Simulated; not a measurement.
**BaBeNF: zone-centre modes**

Level of theory: DFT PBE, scalar-relativistic, plane waves, PAW. Plane waves to 420 eV; Γ-centred k mesh 9×9×9; fixed occupations. No spin polarisation. Phonons by linear response, acoustic sum rule imposed.

Relaxed structure:
```yaml
crystal:
  lattice:
    - [1.67853, 0.96910, 6.81746]
    - [-1.67853, 0.96910, 6.81746]
    - [0.00000, -1.93820, 6.81746]
  atoms:
    - { symbol: Ba, position: [0.75777, 0.75777, 0.75777] }
    - { symbol: Be, position: [0.20696, 0.20696, 0.20696] }
    - { symbol: N, position: [0.52179, 0.52179, 0.52179] }
    - { symbol: F, position: [0.01347, 0.01347, 0.01347] }
```

This structure is a trial: an element of a database structure was replaced and the cell relaxed, so another structure or a mixture of phases may lie lower. The crystal is built of layers and no dispersion correction was added, so the binding between them is poorly described, and with it their spacing and whatever depends on it.

(1) Is this structure stable against zone-centre distortions?

(2) List the optical modes at Γ without the LO field (i marks imaginary ones).

## Answers

(1) Yes, at Γ: no optical mode is imaginary. Strains and other wave vectors aren't tested by this run.

(2)
```json
{"frequency (meV)": "16.6", "degeneracy": "2", "IR intensity of the level ((D/Å)²/amu)": "0.26"}
{"frequency (meV)": "22.5", "degeneracy": "2", "IR intensity of the level ((D/Å)²/amu)": "22.70"}
{"frequency (meV)": "31.2", "degeneracy": "2", "IR intensity of the level ((D/Å)²/amu)": "36.22"}
{"frequency (meV)": "36.4", "degeneracy": "1", "IR intensity of the level ((D/Å)²/amu)": "6.45"}
{"frequency (meV)": "40.3", "degeneracy": "1", "IR intensity of the level ((D/Å)²/amu)": "0.38"}
{"frequency (meV)": "77.9", "degeneracy": "1", "IR intensity of the level ((D/Å)²/amu)": "2.83"}
```

Timing: the PBE phonon run behind this took 9.5 min (wall time) on one thread (processor not recorded). The program was a development build.
